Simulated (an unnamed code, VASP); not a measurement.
# Cross-check of BaTiO3 between VASP and the unnamed code, part 2 of 2

Aim: how closely do two programs agree when they are given the same cell, functional and k mesh? The structure shown is the end of the unnamed-code relaxation below.

VASP 6.6.1 and the unnamed code.

So far: The starting structure; the unnamed code: relaxation, PBEsol; VASP: single point, PBEsol, pair 1; Side by side.

## Step 6: VASP: single point, PBEsol, pair 2

Level of this step: PBEsol, no spin polarisation; plane waves and PAW (Ba_sv, Ti_sv, O) (VASP).

The same cell, functional, mesh and smearing now go to VASP, with its own data sets.

Contents of INCAR:

```
SYSTEM = BaTiO3
PREC = Accurate
ENCUT = 600
EDIFF = 1E-06
NELM = 120
ISMEAR = -1
SIGMA = 0.02
LREAL = .FALSE.
ALGO = Normal
GGA = PS
NBANDS = 26
LASPH = .TRUE.
LORBIT = 11
LWAVE = .FALSE.
LCHARG = .FALSE.
ISIF = 2
GGA_COMPAT = .FALSE.
EFERMI = MIDGAP
KPAR = 2
```

Contents of POSCAR:

```
BaTiO3
1.0
    3.9354921647      0.0000000000      0.0000000000
    0.0000000000      3.9354921647      0.0000000000
    0.0000000000      0.0000000000      3.9354921647
Ba Ti O
1 1 3
Direct
    0.0000000000      0.0000000000      0.0000000000
    0.5000000000      0.5000000000      0.5000000000
    0.5000000000      0.5000000000      0.0000000000
    0.5000000000      0.0000000000      0.5000000000
    0.0000000000      0.5000000000      0.5000000000
```

Contents of KPOINTS:

```
Automatic mesh
0
Gamma
7 7 7
0 0 0
```

The projector-augmented-wave data sets are Ba_sv, Ti_sv and O (PBE family, release 64).

Launch:

```
mpirun -np 2 vasp_std
```

Numbers of over 12 decimals in the logs are rounded to 6 here.

What it wrote:

```text
[banner, memory and clock lines left out]
running    2 mpi-ranks, on    1 nodes
[...]
[... a notice as in an earlier step ...]

 LDA part: xc-table for (Slater+PW92), standard interpolation
 POSCAR, INCAR and KPOINTS ok, starting setup
[...]
entering main loop
       N       E                     dE             d eps       ncg     rms          rms(c)
DAV:   1     0.479231240949E+03    0.47923E+03   -0.23192E+04  1040   0.187E+03
DAV:   3    -0.491400105487E+02   -0.52540E+02   -0.51782E+02  1424   0.153E+02
DAV:   4    -0.519875521082E+02   -0.28475E+01   -0.28426E+01  1580   0.306E+01
DAV:   5    -0.520762235651E+02   -0.88671E-01   -0.88648E-01  1392   0.447E+00    0.239E+01
[...]
DAV:  15    -0.419350583028E+02    0.18863E-05   -0.14568E-05  1202   0.319E-02    0.147E-02
DAV:  16    -0.419350577116E+02    0.59122E-06   -0.13037E-05  1244   0.235E-02    0.118E-02
DAV:  17    -0.419350575112E+02    0.20033E-06   -0.15613E-06   652   0.102E-02
   1 F= -.41935058E+02 E0= -.41935058E+02  d E =-.143203E-21
```

OUTCAR, selected parts (step 6):

```text
  Total        2.6831253      2.6831253      2.6831253      0.0000000      0.0000000     -0.0000000
  in kB       70.5268333     70.5268333     70.5268333      0.0000000      0.0000000     -0.0000000
  external PRESSURE =      70.5268333 kB  Pullay stress =       0.0000000 kB

 POSITION                                       TOTAL-FORCE (eV/Angst)
 -----------------------------------------------------------------------------------
      0.00000      0.00000      0.00000         0.000000      0.000000      0.000000
      1.96775      1.96775      1.96775         0.000000      0.000000      0.000000
      1.96775      1.96775      0.00000         0.000000      0.000000      0.000000
      1.96775      0.00000      1.96775         0.000000      0.000000      0.000000
      0.00000      1.96775      1.96775         0.000000      0.000000      0.000000
 -----------------------------------------------------------------------------------
    total drift:                                0.000000     -0.000000     -0.000000

  FREE ENERGIE OF THE ION-ELECTRON SYSTEM (eV)
  ---------------------------------------------------
  free  energy   TOTEN  =       -41.9350575112 eV

  energy  without entropy=      -41.9350575112  energy(sigma->0) =      -41.93505751

[... 1 part as in an earlier step ...]

[... 2 further parts left out ...]
[key lines of the parts left out:]
E-fermi :   4.9539
```

The run ends at a pressure of 7.05 GPa.

## Step 7: Differences

Both answers:

| quantity | unnamed code | VASP | difference |
| --- | --- | --- | --- |
| pressure (GPa) | 5.00 | 7.05 | -2.05 |
| gap on the k mesh (eV) | 1.912 | 1.860 | +0.052 |

A gap on the mesh is an upper bound, since the band edges may lie between its points.

## Step 8: unnamed code: relaxation, PBEsol

This run makes the geometry at which the two programs are then compared. The cell compared in this pair holds 58.29 Å³, against 60.95 Å³ for the pair before.

The structure compared here is the end of the unnamed-code relaxation.

Contents of input.yaml:

```yaml
crystal:
  lattice:
    - [3.9700050395, 0.0, 0.0]
    - [0.0, 3.9700050395, 0.0]
    - [0.0, 0.0, 3.9700050395]
  atoms:
    - { symbol: Ba, position: [0.0, 0.0, 0.0] }
    - { symbol: Ti, position: [0.5, 0.5, 0.5] }
    - { symbol: O, position: [0.5, 0.5, 0.0] }
    - { symbol: O, position: [0.5, 0.0, 0.5] }
    - { symbol: O, position: [0.0, 0.5, 0.5] }
kpoints:
  mp_grid: { grid: [7, 7, 7] }
scf:
  occupations: { method: fermi_dirac, width: 0.02 }
hamiltonian:
  xc: pbesol
  pseudopotentials: { kind: paw, paw: { folder: soft_1 }, xc_functional: pbe }
basis:
  ecutwfc: 600
output:
  forces: true
  stress: true
relax:
  f_tol: 0.005
  max_steps: 70
  cell: { stress_tol: 0.02, p_target: 15 }
```

Launch:

```
dft run input.yaml --threads 3 --pin off --max-ram 5120MiB --backend cpu --events-out ev --progress --plain --runs-dir out
```

What it wrote:

```text
[...]
Crystal: 5 atoms, lattice volume = 62.571 Å³
Basis set: ecut = 600 eV, 2103 PW (Γ), exchange–correlation on 64×64×64 points (8 copies of the dense FFT grid, shifted against one another)
Bands: 25, of which v1, the nominal top of the filled ones, is band 20 counted from 1 (19 counted from 0)
Symmetry: 48 space group operations
[...]
k-points: 20 of 343
[...]
P = ⅓ Tr σ = 14.9846 GPa (149.846 kbar)
--- Relaxed structure (4 steps of the walk, 4 accepted, 1 SCFs on fresh bases) ---
[...]
cell:  # Å, volume = 58.2873 Å³
    - [3.877258, 0, 0]
    - [0, 3.877258, 0]
    - [0, 0, 3.877258]
  atoms:
    - { symbol: Ba, position: [0, 0, 0] }
    - { symbol: Ti, position: [0.5, 0.5, 0.5] }
    - { symbol: O, position: [0.5, 0.5, 0] }
    - { symbol: O, position: [0.5, 0, 0.5] }
    - { symbol: O, position: [0, 0.5, 0.5] }
[key lines of the parts left out:]
SCF converged after 9 iterations
Free energy (F): -10027.450765 eV
Fermi energy:    12.518349 eV
```

Together with a second run for the bands (not shown), it took 16 s on 3 threads of Intel Xeon at 2.80GHz (Skylake/Cascade Lake), shared host.

## Step 9: VASP: single point, PBEsol, pair 3

The same cell, functional, mesh and smearing now go to VASP, with its own data sets.

INCAR is that of step 6.

POSCAR, as its differences from that of step 6:

```diff
@@ -2,5 +2,5 @@
 1.0
-    3.9354921647      0.0000000000      0.0000000000
-    0.0000000000      3.9354921647      0.0000000000
-    0.0000000000      0.0000000000      3.9354921647
+    3.8772581296      0.0000000000      0.0000000000
+    0.0000000000      3.8772581296      0.0000000000
+    0.0000000000      0.0000000000      3.8772581296
 Ba Ti O
```

KPOINTS is that of step 6.

Launch:

```
mpirun -np 2 vasp_std
```

What it wrote:

```text
[... set-up lines as in an earlier step ...]
 entering main loop
       N       E                     dE             d eps       ncg     rms          rms(c)
DAV:   1     0.480721608072E+03    0.48072E+03   -0.23418E+04  1040   0.187E+03
DAV:   2     0.400329971771E+01   -0.47672E+03   -0.46010E+03  1170   0.495E+02
DAV:   3    -0.492053335427E+02   -0.53209E+02   -0.52066E+02  1480   0.152E+02
DAV:   4    -0.516380344777E+02   -0.24327E+01   -0.24300E+01  1508   0.297E+01
[...]
DAV:  13    -0.417298459566E+02    0.46615E-04   -0.29759E-04  1544   0.124E-01    0.284E-02
DAV:  14    -0.417298496418E+02   -0.36852E-05   -0.76588E-05  1486   0.856E-02    0.863E-03
DAV:  15    -0.417298504231E+02   -0.78132E-06   -0.86236E-06  1374   0.209E-02
   1 F= -.41729850E+02 E0= -.41729850E+02  d E =-.418381E-22
```

Parts of OUTCAR (step 9):

```text
  Total        6.3004395      6.3004395      6.3004395     -0.0000000      0.0000000      0.0000000
  in kB      173.1838065    173.1838065    173.1838065     -0.0000000      0.0000000      0.0000000
  external PRESSURE =     173.1838065 kB  Pullay stress =       0.0000000 kB

 POSITION                                       TOTAL-FORCE (eV/Angst)
 -----------------------------------------------------------------------------------
      0.00000      0.00000      0.00000         0.000000      0.000000      0.000000
      1.93863      1.93863      1.93863         0.000000      0.000000      0.000000
      1.93863      1.93863      0.00000         0.000000      0.000000      0.000000
      1.93863      0.00000      1.93863         0.000000      0.000000      0.000000
      0.00000      1.93863      1.93863         0.000000      0.000000      0.000000
 -----------------------------------------------------------------------------------
    total drift:                                0.000000     -0.000000     -0.000000

  FREE ENERGIE OF THE ION-ELECTRON SYSTEM (eV)
  ---------------------------------------------------
  free  energy   TOTEN  =       -41.7298504231 eV

  energy  without entropy=      -41.7298504231  energy(sigma->0) =      -41.72985042

[... 1 part as in an earlier step ...]

[... 2 further parts left out ...]
[key lines of the parts left out:]
E-fermi :   5.3796
```

The run ends at a pressure of 17.32 GPa.

## Step 10: Side by side

Compared:

| quantity | unnamed code | VASP | difference |
| --- | --- | --- | --- |
| pressure (GPa) | 14.98 | 17.32 | -2.33 |
| gap on the k mesh (eV) | 1.938 | 1.908 | +0.029 |

A gap on the mesh is an upper bound, since the band edges may lie between its points.

## Step 11: Summary of results

```json
{
  "difference in pressure (single point, PBEsol, pair 1)": "-1.7 GPa",
  "difference in gap on the k mesh (single point, PBEsol, pair 1)": "0.072 eV",
  "difference in pressure (single point, PBEsol, pair 2)": "-2.1 GPa",
  "difference in gap on the k mesh (single point, PBEsol, pair 2)": "0.052 eV",
  "difference in pressure (single point, PBEsol, pair 3)": "-2.3 GPa"
}
```

In words: The difference in pressure is -2.3 GPa (single point, PBEsol, pair 3), beyond the 1 GPa picked in this series as the mark of a large difference. What causes the difference of the single point, PBEsol, pair 1 pair stays open here. What causes the difference of the single point, PBEsol, pair 2 pair stays open here. What causes the difference of the single point, PBEsol, pair 3 pair stays open here. 4 further pairs of this series are not shown here. How closely two codes agree says nothing of how well the functional describes the real material.

[Lines on the potential files, build, host, timing and source positions are cut from VASP's logs without a mark.]

[Logs are printed without paths, hosts, clocks, repeated set-up lines and the standing remarks that a program may print on its own settings, such as how far it seeks lower states.]

[Hosts, paths, dates, database ids (printed as entryN), source tags and the programs' standing remarks are cut or masked in the printed files.]

[VASP runs that did not converge can be left out without a line of their own.]
